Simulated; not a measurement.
# O started on an As site in zincblende BAs, 64 atoms, charge −1

Aim: let the atoms about the defect relax, then find its formation energy and its levels in the gap by PBEsol and HSE06.

Program: an electronic-structure code, PAW, plane waves. These are calculated values, not measurements.

## 1. The starting cell

64 atoms (32 B, 31 As, 1 O); a = 9.536 Å, b = 9.536 Å, c = 9.536 Å, α = 90.00°, β = 90.00°, γ = 90.00°. All atoms were shaken off their sites by about 0.02 Å along each axis. Defect site 1: (0.625, 0.625, 0.625).

The runs, in order: (2) PBEsol relaxation at the single k point (¼, ¼, ¼), on 8 threads of Arm Neoverse-V1; (3) HSE06 single point at the single k point (¼, ¼, ¼), on 8 threads of Arm Neoverse-V1.

## 2. Relaxing the atoms with PBEsol

in.yaml reads:

```yaml
crystal:
  lattice:
    - [9.535764, 0.000000, 0.000000]
    - [0.000000, 9.535764, 0.000000]
    - [0.000000, 0.000000, 9.535764]
  atoms:
    - { symbol: B, position: [0.996500, 0.998796, 0.003232] }
    - { symbol: B, position: [0.999548, 0.003146, 0.496279] }
    - { symbol: B, position: [0.000700, 0.497188, 0.000389] }
    - { symbol: B, position: [0.001252, 0.497711, 0.499103] }
    - { symbol: B, position: [0.495641, 0.002456, 0.999498] }
    - { symbol: B, position: [0.500541, 0.997907, 0.501225] }
    - { symbol: B, position: [0.499243, 0.499764, 0.002419] }
    - { symbol: B, position: [0.503703, 0.501280, 0.499924] }
    - { symbol: B, position: [0.247197, 0.248759, 0.999446] }
    - { symbol: B, position: [0.250717, 0.247336, 0.499208] }
    - { symbol: B, position: [0.247126, 0.747377, 0.999631] }
    - { symbol: B, position: [0.253582, 0.752319, 0.499260] }
    - { symbol: B, position: [0.751741, 0.252783, 0.000661] }
    - { symbol: B, position: [0.750332, 0.253117, 0.501081] }
    - { symbol: B, position: [0.748301, 0.751144, 0.000928] }
    - { symbol: B, position: [0.747610, 0.750823, 0.497796] }
    - { symbol: B, position: [0.253675, 0.997215, 0.248915] }
    - { symbol: B, position: [0.250004, 0.001385, 0.751654] }
    - { symbol: B, position: [0.245785, 0.498782, 0.248581] }
    - { symbol: B, position: [0.251555, 0.496262, 0.746096] }
    - { symbol: B, position: [0.749415, 0.000658, 0.250782] }
    - { symbol: B, position: [0.753237, 0.001959, 0.745087] }
    - { symbol: B, position: [0.751329, 0.502801, 0.251106] }
    - { symbol: B, position: [0.752419, 0.499900, 0.748607] }
    - { symbol: B, position: [0.998736, 0.249506, 0.250830] }
    - { symbol: B, position: [0.997494, 0.249290, 0.749348] }
    - { symbol: B, position: [0.999794, 0.751497, 0.247664] }
    - { symbol: B, position: [0.998653, 0.751162, 0.752342] }
    - { symbol: B, position: [0.501120, 0.247767, 0.253378] }
    - { symbol: B, position: [0.499494, 0.252188, 0.751526] }
    - { symbol: B, position: [0.497125, 0.750419, 0.245588] }
    - { symbol: B, position: [0.499385, 0.751090, 0.747157] }
    - { symbol: As, position: [0.126242, 0.121574, 0.125036] }
    - { symbol: As, position: [0.125434, 0.124083, 0.629875] }
    - { symbol: As, position: [0.124011, 0.620135, 0.126586] }
    - { symbol: As, position: [0.121823, 0.625576, 0.626482] }
    - { symbol: As, position: [0.622377, 0.126748, 0.123260] }
    - { symbol: As, position: [0.623638, 0.121616, 0.625526] }
    - { symbol: As, position: [0.627905, 0.627486, 0.124884] }
    - { symbol: As, position: [0.377540, 0.374584, 0.123179] }
    - { symbol: As, position: [0.372089, 0.374804, 0.623693] }
    - { symbol: As, position: [0.375691, 0.878055, 0.125151] }
    - { symbol: As, position: [0.374790, 0.874259, 0.622248] }
    - { symbol: As, position: [0.873419, 0.378707, 0.124687] }
    - { symbol: As, position: [0.876532, 0.374029, 0.626654] }
    - { symbol: As, position: [0.873775, 0.876994, 0.121397] }
    - { symbol: As, position: [0.874080, 0.874430, 0.626449] }
    - { symbol: As, position: [0.379749, 0.123708, 0.375065] }
    - { symbol: As, position: [0.377760, 0.124462, 0.873506] }
    - { symbol: As, position: [0.378245, 0.626165, 0.375108] }
    - { symbol: As, position: [0.370457, 0.625116, 0.876182] }
    - { symbol: As, position: [0.873954, 0.121174, 0.374682] }
    - { symbol: As, position: [0.874296, 0.127345, 0.874955] }
    - { symbol: As, position: [0.873077, 0.622006, 0.371228] }
    - { symbol: As, position: [0.873858, 0.622573, 0.879013] }
    - { symbol: As, position: [0.126522, 0.378209, 0.372617] }
    - { symbol: As, position: [0.127360, 0.375253, 0.873845] }
    - { symbol: As, position: [0.124464, 0.877879, 0.376946] }
    - { symbol: As, position: [0.123130, 0.876063, 0.876005] }
    - { symbol: As, position: [0.621402, 0.374920, 0.375946] }
    - { symbol: As, position: [0.623724, 0.369905, 0.872833] }
    - { symbol: As, position: [0.627430, 0.875037, 0.372338] }
    - { symbol: As, position: [0.626508, 0.875144, 0.874398] }
    - { symbol: O, position: [0.624313, 0.626093, 0.625075] }
  symmetry: { detect: false }
kpoints:
  mp_grid: { grid: [1, 1, 1], shift: [0.25, 0.25, 0.25] }
hamiltonian:
  xc: pbesol
total_charge: -1
scf:
  occupations: { method: fermi_dirac, width: 0.01 }
relax:
  f_tol: 0.03
  max_steps: 80
  escape_saddle: false
  adjacent_minimum: "off"
output:
  forces: true
  eigenvalues: true
  populations: true
  charged_corrections: { epsilon: 9.8 }
```

Run with:

```sh
> dft run in.yaml --threads 8 --pin off --max-ram 17100MiB --runs-dir r --events-out ev --progress --plain
```

The runs that follow: Single point with HSE06.

Q: Predict the outcome of this session. Wanted: for each run, formation energy; host gap; top filled to lowest empty.

**Answer**, as computed:

| level | time | formation energy (eV) | host gap (eV) | top filled to lowest empty (eV) |
| --- | --- | --- | --- | --- |
| PBEsol, relaxation | 2.7 min (8 CPU threads) | 1.37 | 1.29 | 0.89 |
| HSE06 | 7.1 min (8 CPU threads) | 2.55 | 2.10 | 1.26 |

| quantity | value |
| --- | --- |
| relaxation | 14 recorded steps, 2.31 eV gained |
| largest shift | 0.72 Å (O64) |

**What this shows.** The relaxation lowers the energy by 2.31 eV; the largest shift is 0.72 Å (O64). The formation energy at E_F = VBM goes from 1.37 eV (PBEsol) to 2.55 eV (HSE06), as the host gap goes from 1.29 to 2.10 eV. The reservoirs are the elements' reference phases; where the defect changes the composition, the value depends on that choice. HSE06 puts 2 localised levels over 0.1 eV inside the gap, at 0.65 (filled), 1.92 (empty) eV, the tightest of them shared by about 8 atoms. Those within 0.2 eV of an edge lie within the error of lining up the edges. Spin–orbit coupling is left out, which matters for the band edges of the heavier elements here. The host's edges were read at Γ, so band-like levels at this k point need not coincide with them. One k point and a cell of this size can leave errors of several tenths of an eV. The dielectric constant of 9.8 in the correction is an assumed value.
